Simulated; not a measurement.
BeS, BeSe, BeTe: one prototype (NiAs type), with S, Se, Te on the same site. Each was relaxed with r2SCAN in a plane-wave code, and the gaps are read on those cells (d direct, i indirect). All cells are spin-unpolarised, without nuclear motion, and some may be hypothetical.

Question: Order them by the r2SCAN gap, smallest first (an overlap counts as negative).
A. BeTe
B. BeS
C. BeSe

Answer: A (-1.11 eV), C (0.76 eV), B (1.81 eV).

Question: And by the lattice length a, shortest first.
A. BeTe
B. BeSe
C. BeS

Answer: C (3.300 Å), B (3.515 Å), A (3.864 Å).

No spin-orbit coupling is included; it can move band edges with weight on the heavy atoms by tenths of an eV.

Where bands overlap the cell is a metal at that level, and these k meshes limit energies, forces and stress.

Timing: 16 timed runs behind this (inputs of 4 atoms) took 2.3 s to 25 min of wall time each (median 16 s), on 2 threads of Arm Neoverse N1 or Arm Neoverse V1. The hosts were shared with other jobs. The program was a development build.
